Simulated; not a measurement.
# A N vacancy in β-Si3N4, 41 atoms, charge 0 (first site at 0.700, 0.670, 0.417 in fractions of the cell)

All numbers come from an electronic-structure code (PAW, plane waves, no spin–orbit coupling) at the Γ point alone. The atoms were relaxed with PBEsol in a fixed cell; other functionals are single points on those atoms unless said otherwise. The valence top and gap of the host come from its small cell on a dense mesh, with the band extrema sought between the mesh points, lined up by the mean potential, PBEsol gap 4.19 eV, HSE06 gap 5.76 eV.

Relaxed structure:

```xyz
41
Lattice="7.6247 0.0000 0.0000 -3.8124 6.6032 0.0000 0.0000 0.0000 8.7313" Properties=species:S:1:pos:R:3 pbc="T T T"
Si   -1.5655    5.0870    0.6820
Si   -1.5802    5.0849    3.6128
Si   -1.6480    5.0986    6.4951
Si    0.2187    2.6799    0.7323
Si    0.1946    2.6714    3.6454
Si    0.1798    2.7031    6.5489
Si    1.4555    5.3970    0.7864
Si    1.4519    5.3898    3.8019
Si    1.3580    5.4707    6.5997
Si    5.4633    1.4371    2.2058
Si    5.3391    1.6061    5.1050
Si    5.4096    1.5111    8.0259
Si    3.6984    3.8461    2.1786
Si    3.4264    4.0392    4.9694
Si    3.6185    3.9110    7.9746
Si    2.4296    1.1416    2.1633
Si    2.4005    1.1739    5.0689
Si    2.4113    1.1695    7.9779
N     0.0295    4.4038    0.7324
N     0.0268    4.3939    3.6690
N    -0.0388    4.4275    6.5263
N     3.8665    2.1048    2.1312
N     3.7282    2.2903    5.0150
N     3.8140    2.1886    7.9662
N     2.3761    0.2134    0.6988
N     2.3959    0.2098    3.6178
N     2.3672    0.2243    6.5223
N     6.2724    1.9367    0.7467
N     6.2310    1.9849    3.6552
N     6.2088    2.0094    6.5602
N     2.8390    4.3600    0.7300
N     2.7765    4.4687    6.5690
N     1.5847    6.2924    2.2870
N     1.3374    6.4784    5.1607
N     1.4228    6.3856    8.0771
N    -2.3661    4.6159    2.1484
N    -2.5201    4.6819    5.0122
N    -2.4233    4.6264    7.9744
N     1.0380    2.1932    2.1962
N     0.9874    2.1817    5.0974
N     1.0064    2.1961    7.9922
```

Chemical potentials μ are those of reference phases of the elements at zero temperature by the same functional (the usual solids, diamond for C, grey Sn, and the molecules H2, N2, O2, F2, Cl2, Br2 and S8).

```tsv
functional	E(defect) − E(host) − Σ nμ + q·E_VBM (eV)	monopole (eV)	alignment (eV)	formation energy at E_F = VBM (eV)	moment (μB)	wall time, shared host
PBEsol	4.85	0.00	0.00	4.85	1.0	8.3 s on NVIDIA GB300 (relaxation)
HSE06	5.13	0.00	0.00	5.13	1.0	10 s on NVIDIA GB300
```

HSE06 one-electron levels near the gap (the ten most localised at most), from the host's valence top:

| level (eV) | spin | filling | atoms sharing it | element of the atom with most weight |
| --- | --- | --- | --- | --- |
| -0.27 | up | 1.00 | 9.0 | N |
| -0.24 | down | 1.00 | 9.2 | N |
| 1.73 | up | 1.00 | 6.8 | Si |
| 3.70 | down | 0.00 | 6.4 | Si |
| 4.78 | up | 0.00 | 8.8 | Si |
| 5.04 | down | 0.00 | 8.9 | Si |
| 5.44 | up | 0.00 | 10.8 | Si |
| 5.59 | down | 0.00 | 11.9 | Si |
| 5.80 | up | 0.00 | 32.8 | spread |
| 5.82 | down | 0.00 | 31.1 | spread |

All elements are taken at their own reference at once; growth conditions shift these energies, within the limits that competing phases set.

One k point and a cell of this size can leave errors of several tenths of an eV in such numbers.
